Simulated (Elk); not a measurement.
**An alchemical path at a fixed count of electrons**

The nuclei carry fractional charges, and the cell as many electrons: an alchemical model of alloying.

The cell is held:

```
cell (Å)
  0.0000 2.1113 2.1113
  2.1113 0.0000 2.1113
  2.1113 2.1113 0.0000
atom  nuclear charge  fractional position
  1  73.00  0.0000 0.0000 0.0000
  2  6.00  0.5000 0.5000 0.5000
```

This is a prototype cell at a chosen volume, and whether it is the ground state is a separate question.

Level of theory: DFT with PBE, scalar-relativistic, in Elk 11.2.3 (with local patches); a Γ-centred 12×12×12 k mesh, Fermi–Dirac smearing of 0.027 eV, R·Kmax = 7.5, lmax = 8, sphere radii Ta 1.90, C 1.90 bohr, no spin polarisation. all-electron APW+lo with Dirac cores.

Spin–orbit coupling is left out of the bands (the Dirac cores keep it), which matters for the heavy atoms. Elk's basis wasn't converged run by run.

Atoms 1, 2 change charge, one up and one down. A fractional atom takes the basis of the next heavier element. N(EF) comes from the interpolated density of states, gaps from the mesh and a band path.

```json
{"charges": "72.00 (Hf), 7.00 (N)", "gap (eV)": "0.00", "N(EF), interpolated DOS (states/eV/atom)": "?", "sphere electrons − Z, atom 1": "-3.889", "interstitial electrons": "3.628"}
{"charges": "72.50 (Hf–Ta), 6.50 (C–N)", "gap (eV)": "0.00", "N(EF), interpolated DOS (states/eV/atom)": "0.24", "sphere electrons − Z, atom 1": "-4.011", "interstitial electrons": "3.840"}
{"charges": "73.00 (Ta), 6.00 (C)", "gap (eV)": "0.00", "N(EF), interpolated DOS (states/eV/atom)": "0.26", "sphere electrons − Z, atom 1": "-4.101", "interstitial electrons": "4.051"}
```

**Question.** Fill in "N(EF), interpolated DOS (states/eV/atom)" for the row "72.00 (Hf), 7.00 (N)".

**Answer.** 0.25.

Cost: 3 timed runs behind this (inputs of 2 atoms) took 31 to 32 s of wall time each, on one thread of Arm Neoverse V1. Launch command: `OMP_NUM_THREADS=1 elk`. The hosts were shared with other jobs.
